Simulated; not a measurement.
Method: DFT PBE, scalar-relativistic, plane waves, PAW. Settings: cutoff 420 eV, Γ-centred meshes spaced at most about 0.3 Å⁻¹, and about 0.25 Å⁻¹ or finer for metals (2π included), Gaussian smearing. No spin polarisation in the final relaxations.

These are static total energies at zero pressure.

Two relaxed structures of PdPtSe4:

A.

```
CELL_PARAMETERS angstrom
3.79321 0.00000 0.00000
-1.89660 3.28501 0.00000
0.00000 0.00000 10.30540
ATOMIC_POSITIONS crystal
Pd 0.00000 0.00000 0.00000
Pt 0.00000 0.00000 0.50000
Se 0.33333 0.66667 0.12470
Se 0.33333 0.66667 0.62518
Se 0.66667 0.33333 0.37482
Se 0.66667 0.33333 0.87530
```

B.

```
CELL_PARAMETERS angstrom
2.82195 -3.67466 0.00000
2.82195 3.67466 0.00000
-0.17575 0.00000 11.64052
ATOMIC_POSITIONS crystal
Pd 0.50000 0.50000 0.00000
Pt 0.00000 0.00000 0.00000
Se 0.74707 0.24455 0.85677
Se 0.24455 0.74707 0.85677
Se 0.25293 0.75545 0.14323
Se 0.75545 0.25293 0.14323
```

**Question.** Which form is favoured at zero pressure, and by what margin per atom?

**Answer.** A is lower, by 100 meV/atom. A has space group P-3m1 (No. 164), 21.4 Å³/atom and no gap on its mesh; B has space group C2/m (No. 12), 40.2 Å³/atom and no gap. Counting Se atoms around Pd and Pt (those within 1.25 times the shortest such distance or 1.15 times the sum of covalent radii), A has Pd 6, Pt 6 and B has Pd 4, Pt 4. In A, Pd is surrounded by 6 Se at 2.54 Å; around Pt lie 6 Se at 2.54 Å; Se on its first site is surrounded by 3 Pd at 2.54 Å; 1 more site not described. In B, Pd has 4 Se at 2.49 Å and 2 Pt at 2.82 Å; around Pt lie 4 Se at 2.47 Å and 2 Pd at 2.82 Å; Se has 1 Pt at 2.47 Å, 1 Pd at 2.49 Å and 2 Se at 2.82 Å. Both come from invented guesses.

Weakly bound directions are ill-defined at this level, which has no dispersion term (P-3m1, C2/m), and this can change margins and order among such cells. These runs have no spin–orbit coupling, which can matter for Pt. Cells relaxed within their symmetry can be saddle points.

Of two of the runs behind this (PBE cell relaxation; inputs of 6 atoms), the shorter took 4.2 min of wall time and the longer 5.9 min, on one thread of Intel Xeon Platinum 8259CL (Skylake/Cascade Lake). Launch command: `dft run input.yaml --threads 1 --pin off --max-ram 2560MiB --backend cpu --events-out ev --progress --plain --runs-dir out`. The hosts were shared, so the times are rough. The program was a development build.
